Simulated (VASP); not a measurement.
# MnO₂: DFT+U with U raised in steps, by symmetry

MnO₂, P6_3/mmc (no. 194), 6 atoms in the cell. PBE, DFT+U, U raised in steps; PAW potentials Mn_pv, O (PBE set).

| Symmetry (ISYM) | U at once less U in steps (meV/atom) | Gap with U at once (eV) | Time (s) |
|---|---|---|---|
| 0 | 0.0 | 1.76 | 330 |
| 2 | 0.0 | 1.76 | 121 |

Limits: One magnetic order was run, so the gaps needn't be those of the ground state; other fillings of the same shell may lie lower.

## Input of the first row

INCAR.step1:
```
PREC = Accurate
ENCUT = 520
EDIFF = 1E-6
NELM = 200
ALGO = Normal
ISMEAR = 0
SIGMA = 0.05
LREAL = False
LASPH = True
LMAXMIX = 4
LORBIT = 11
LWAVE = True
LCHARG = True
GGA = PE
ISPIN = 2
MAGMOM = 5 5 0 0 0 0
ISYM = 0
AMIX = 0.2
BMIX = 1E-4
AMIX_MAG = 0.8
BMIX_MAG = 1E-4
LDAU = True
LDAUTYPE = 2
LDAUL = 2 -1
LDAUU = 0 0
LDAUJ = 0 0
LDAUPRINT = 1
```

INCAR.step2, as INCAR.step1 but for:
```
- LDAUU = 0 0
+ LDAUU = 1 0
+ ISTART = 1
+ ICHARG = 1
```

INCAR.step3, as INCAR.step2 but for:
```
- LDAUU = 1 0
+ LDAUU = 2 0
```

INCAR.step4 to INCAR.step7 change the same tag again: LDAUU = 3 0, 4 0, 5 0, 6 0.

INCAR.step8, as INCAR.step7 but for:
```
- LWAVE = True
- LCHARG = True
- ISTART = 1
- ICHARG = 1
+ LWAVE = False
+ LCHARG = False
```

KPOINTS:
```
k-points
0
Gamma
  8 8 2
```

POSCAR:
```
MnO2
1.0
    2.8549554371      0.0000000000      0.0000000000
   -1.4274777185      2.4724639352      0.0000000000
    0.0000000000      0.0000000000     10.2217427273
Mn O
2 4
Direct
    0.0000000000      0.0000000000      0.5000000000
    0.0000000000      0.0000000000      0.0000000000
    0.6666666667      0.3333333333      0.4068564500
    0.6666666667      0.3333333333      0.0931435500
    0.3333333333      0.6666666667      0.5931435500
    0.3333333333      0.6666666667      0.9068564500
```

Commands (each step's output is kept before the next begins):
```
cat potpaw_PBE.64/Mn_pv/POTCAR potpaw_PBE.64/O/POTCAR > POTCAR
cp INCAR.step1 INCAR
mpirun -np 4 vasp_std > vasp.out
cp INCAR.step2 INCAR
mpirun -np 4 vasp_std > vasp.out
cp INCAR.step3 INCAR
mpirun -np 4 vasp_std > vasp.out
cp INCAR.step4 INCAR
mpirun -np 4 vasp_std > vasp.out
cp INCAR.step5 INCAR
mpirun -np 4 vasp_std > vasp.out
cp INCAR.step6 INCAR
mpirun -np 4 vasp_std > vasp.out
cp INCAR.step7 INCAR
mpirun -np 4 vasp_std > vasp.out
rm WAVECAR CHGCAR CHG
cp INCAR.step8 INCAR
mpirun -np 4 vasp_std > vasp.out
```

Changes of the last row against the first:
```
(all steps)
- ISYM = 0
+ ISYM = 2
```

VASP 6.6.1 took 330 s on 4 cores (Intel Xeon Platinum 8488C (Sapphire Rapids)), a shared host.
